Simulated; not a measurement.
Computed with an electronic-structure code, DFT PBE, scalar-relativistic, plane waves, PAW. Settings of the last relaxation (16-atom cell): 420 eV, 6×6×4 k points, Gaussian smearing of 0.02 eV, no spin polarisation.

The zero of energy is the elements' standard structures at the same level; no fitted shifts are applied.

Task: Propose a candidate for a hexagonal semiconductor with formula MgCd₃Se₄, with a gap near 1.0 eV, a formation energy near −0.79 eV/atom and about 29 Å³ per atom, in a cell of 16 atoms.

Result: MgCd₃Se₄, space group P6_3mc (No. 186). Mg is surrounded by 4 Se at 2.60 Å; Cd has 4 Se at 2.68–2.69 Å; Se on a site of symmetry m has 1 Mg at 2.60 Å and 3 Cd at 2.68–2.69 Å; around Se on a site of symmetry 3m lie 1 Mg at 2.60 Å and 3 Cd at 2.68 Å.

```yaml
crystal:
  lattice:
    - [8.69503, 0.00000, 0.00000]
    - [-4.34751, 7.53012, 0.00000]
    - [0.00000, 0.00000, 7.09082]
  atoms:
    - { symbol: Mg, position: [0.33333, 0.66667, 0.49837] }
    - { symbol: Mg, position: [0.66667, 0.33333, 0.99837] }
    - { symbol: Cd, position: [0.16716, 0.83284, 0.00002] }
    - { symbol: Cd, position: [0.66568, 0.83284, 0.00002] }
    - { symbol: Cd, position: [0.16716, 0.33432, 0.00002] }
    - { symbol: Cd, position: [0.83284, 0.16716, 0.50002] }
    - { symbol: Cd, position: [0.83284, 0.66568, 0.50002] }
    - { symbol: Cd, position: [0.33432, 0.16716, 0.50002] }
    - { symbol: Se, position: [0.16999, 0.83001, 0.37873] }
    - { symbol: Se, position: [0.66003, 0.83001, 0.37873] }
    - { symbol: Se, position: [0.16999, 0.33997, 0.37873] }
    - { symbol: Se, position: [0.33333, 0.66667, 0.86538] }
    - { symbol: Se, position: [0.83001, 0.16999, 0.87873] }
    - { symbol: Se, position: [0.83001, 0.66003, 0.87873] }
    - { symbol: Se, position: [0.33997, 0.16999, 0.87873] }
    - { symbol: Se, position: [0.66667, 0.33333, 0.36538] }
```

- Volume per atom: 29.02 Å³
- Density: 4.85 g/cm³
- Energy over the elements: −0.786 eV/atom
- Gap on the 6×6×4 mesh of the 16-atom cell: 1.03 eV

The cell was found from a proposed guess, not taken from experiment. The answer needn't be unique; the calculation gave this one.

Kohn–Sham gaps at this level usually fall short of measured ones. The reference form of Se is held partly by dispersion forces, which this level lacks. A structure relaxed within its symmetry needn't be a true minimum.

Timing: of two of the runs behind this (PBE cell relaxation; inputs of 16 atoms), the shorter needed 93 s of wall time and the longer 15 min, on one thread of Arm Neoverse V1. Launch command: `dft run input.yaml --threads 1 --pin off --max-ram 2560MiB --backend cpu --events-out ev --progress --plain --runs-dir out`. The hosts were shared with other jobs. The program was a development build.
